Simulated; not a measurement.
The calculation used DFT PBE, scalar-relativistic, plane waves, PAW. Several structures of GaOs4 from a search were relaxed, and the powder pattern of one of them was computed from 10° to 70° in 2θ (λ = 1.5406 Å).

Cu Kα1 powder pattern (kinematic, no thermal factors).
```
2θ (°)  relative intensity
 18.93                  29
 24.70                  41
 26.89                  70
 36.84                  48
 38.40                  26
 42.08                  37
 43.15                   8
 46.20                 100
 46.51                   6
 50.65                  26
 54.26                  36
 58.27                  16
 59.12                  22
 61.84                   6
 66.86                   3
```

Problem. Which structure gives it?
A.

```
Ga Os
1.0
     3.80288    2.19559    3.14133
    -3.80288    2.19559    3.14133
     0.00000   -4.39119    3.14133
Ga Os
2 8
Direct
  0.38178 0.38178 0.38178
  0.61822 0.61822 0.61822
  0.32814 0.67187 0.00000
  0.00000 0.32814 0.67187
  0.67187 0.00000 0.32814
  0.67187 0.32814 0.00000
  0.00000 0.67187 0.32814
  0.32814 0.00000 0.67187
  0.86947 0.86947 0.86947
  0.13053 0.13053 0.13053
```

B.

```
Ga Os
1.0
    -3.31243    3.31243    2.14573
     3.31243   -3.31243    2.14573
     3.31243    3.31243   -2.14573
Ga Os
1 4
Direct
  0.00000 0.00000 0.00000
  0.31396 0.31396 0.62793
  0.68604 0.68604 0.37207
  0.31396 0.68604 0.00000
  0.68604 0.31396 0.00000
```

C.

```
Ga Os
1.0
     3.74837   -4.04077    0.00000
     3.74837    4.04077    0.00000
     0.00000    0.00000    2.72553
Ga Os
1 4
Cartesian
  0.0000 0.0000 1.3628
  2.2120 0.0000 0.0000
  5.2848 0.0000 0.0000
  3.7484 1.5472 1.3628
  3.7484 -1.5472 1.3628
```

Solution. B. Its strongest line, at 2θ = 46.20°, has d = λ/(2 sin θ) = 1.964 Å and is the (3 0 1) reflection of the conventional I4/mmm cell with a = 6.625 Å, c = 4.291 Å. The others have their strongest lines at 40.9° (Cmmm); 41.1° (R-3m). In energy it lies 62 meV/atom above the lowest of those shown.

These are computed cells and needn't be stable.

Cost: 3 of the runs behind this (PBE cell relaxation; inputs of 5 to 10 atoms) took 60 s to 3.9 min of wall time each, on one thread of Intel Xeon at 2.7 GHz. Launch command: `dft run input.yaml --threads 1 --pin off --max-ram 2560MiB --backend cpu --events-out ev --progress --plain --runs-dir out`. The hosts were shared, so the times are rough. The program was a development build.
